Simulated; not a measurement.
## TaO3 on several prototypes: a ranking of structure types by relaxed energy, step by step

Program: the Python package of the program (0.2.0).

At the Python prompt:
```pycon
>>> import warnings
>>> import dft as az
>>> import numpy as np
>>> import pandas as pd
>>> import spglib
>>> def reo3(first, second, a):
...     return (
...         az.Lattice.cubic(a)
...         .space_group(221)
...         .atom(first, (0, 0, 0))
...         .atom(second, (0.5, 0, 0))
...     )
...
>>> def cu3au(A, B, a):
...     return (
...         az.Lattice.cubic(a)
...         .space_group(221)
...         .atom(A, (0, 0, 0))
...         .atom(B, (0, 0.5, 0.5))
...     )
...
>>> def fe3al(a_site, b_site, a):
...     return (
...         az.Lattice.fcc(a)
...         .space_group(225)
...         .atom(a_site, (0, 0, 0))
...         .atom(b_site, (0.5, 0.5, 0.5))
...         .atom(b_site, (0.25, 0.25, 0.25))
...         .primitive()
...     )
...
>>> def run_phase(name, crystal):
...     calc = (
...         crystal.calculation()
...         .functional(az.Functional.PBESOL)
...         .basis(510)
...         .kpoints(spacing=0.15)
...         .occupations("fermi_dirac", width=0.05)
...         .stress()
...         .band_table()
...     )
...     calc = calc.relax(force_tolerance=0.03, max_steps=60, cell=True)
...     return calc.run(threads=1)
...
>>> def space_group(outcome):
...     sites = outcome.report["lattice"]["sites"]
...     kinds = sorted({site["symbol"] for site in sites})
...     cell = (outcome.lattice.cell_ang, [site["position_frac"] for site in sites], [kinds.index(site["symbol"]) for site in sites])
...     return spglib.get_spacegroup(cell, symprec=0.01)
...
>>> def pressure_gpa(outcome):
...     return float(np.trace(outcome.report["stress_gpa"]) / 3)
...
>>> def volume_per_atom(outcome):
...     return abs(np.linalg.det(outcome.lattice.cell_ang)) / len(outcome.lattice.sites)
...
>>> warnings.simplefilter("ignore", az.DeckWarning)
>>> phases = {}
>>> phases["ReO3"] = reo3("Ta", "O", 4.32)
>>> phases["Cu3Au"] = cu3au("Ta", "O", 3.96)
>>> phases["Fe3Al"] = fe3al("Ta", "O", 6.29)
>>> done = {}
>>> for name, crystal in phases.items():
...     try:
...         done[name] = run_phase(name, crystal)
...     except az.NonConvergedError as error:
...         print(name, "did not converge:", str(error)[:120])
...
>>> energy = {name: o.report["energy_sigma0_ev"] / len(o.lattice.sites) for name, o in done.items()}
>>> lowest = min(energy.values())
>>> rows = [(name, len(o.lattice.sites), 1000 * (energy[name] - lowest), space_group(o), pressure_gpa(o), volume_per_atom(o)) for name, o in done.items()]
>>> rows.sort(key=lambda row: row[2])
>>> print(pd.DataFrame(rows, columns=["phase", "atoms", "dE (meV/atom)", "space group", "P (GPa)", "V (A^3/atom)"]).round(4).to_string(index=False))
phase  atoms  dE (meV/atom) space group  P (GPa)  V (A^3/atom)
 ReO3      4         0.0000 Pm-3m (221)   0.0124       15.0838
Fe3Al      4       924.4834 Fm-3m (225)   0.0004        8.3039
Cu3Au      4      1191.6785 Pm-3m (221)   0.0295        8.2821
>>> print("lowest in energy:", rows[0][0])
lowest in energy: ReO3
```

Notes:
- A cell here holds an odd number of electrons and is run without spin, so a magnetic state may lie lower.
- Pressure is positive in compression.
- Spin-orbit coupling, which matters for elements this heavy, is left out.
- The cells are built on prototypes, so most aren't the phase found in nature. Rows bear the name of their start, and a relaxation keeps or raises the symmetry. Differences under 10 to 15 meV an atom lie within the error of mesh and functional.
- It ran for 2.6 min on 1 thread of Arm Neoverse V1 (shared host), peak memory 0.51 GiB.
